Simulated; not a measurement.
**Magnetic states of MnSe**

```
Mn Se
1.0
     0.00000    2.68966    2.68966
     2.68966    0.00000    2.68966
     2.68966    2.68966    0.00000
Mn Se
1 1
Direct
  0.00000 0.00000 0.00000
  0.50000 0.50000 0.50000
```

Atoms are numbered in the order listed.

The structure comes from a relaxation in the same program, started in the rocksalt type, and has space group Fm-3m. Whether it is a known phase or the ground state wasn't checked.

Other magnetic orders may lie lower; this is the state that the run reached.

Theory: DFT, PBE, all-electron LAPW, scalar-relativistic.

The runs use a Γ-centred 15×15×15 k mesh, Fermi–Dirac smearing of 0.05 eV, basis error target 0.25 meV/atom. PBE unless a row says otherwise.

Energies are extrapolated to zero smearing; site moments are those inside atomic spheres.

```csv
run,E − E(first) (meV/atom),spin moment Mn1 (μB),cell spin moment (μB),gap (eV),P (GPa)
ferromagnetic start,0,?,4.60,none,0.0
no spin polarisation,?,0,0,none,?
spin-orbit coupling on,–,–,4.60,none,0.0
```

Q: Give the missing entry: row "ferromagnetic start", column "spin moment Mn1 (μB)".

A: 4.31.

Q: Give the missing entry: row "no spin polarisation", column "E − E(first) (meV/atom)".

A: 1058.

Q: Fill in "P (GPa)" for the row "no spin polarisation".

A: -17.1.

From crystal-made all-electron datasets, the contact spin densities (averaged over the Thomson radius about each nucleus) in the first state are Mn1 -0.06, Se2 6.87 e/Å³ (up less down).

Q: What Fermi-contact hyperfine field is that at Se2?

A: B = (2μ0/3) μB ρs(0) = 7.769 T·Å³ × (6.87) = 53.4 T, parallel to the magnetisation of the spin-up electrons. Orbital and dipolar fields aren't included.

Time and hardware: 4 timed runs behind this (inputs of 2 atoms) needed 29 s to 17 min of wall time each, on one thread (processor not recorded). The program was a development build.
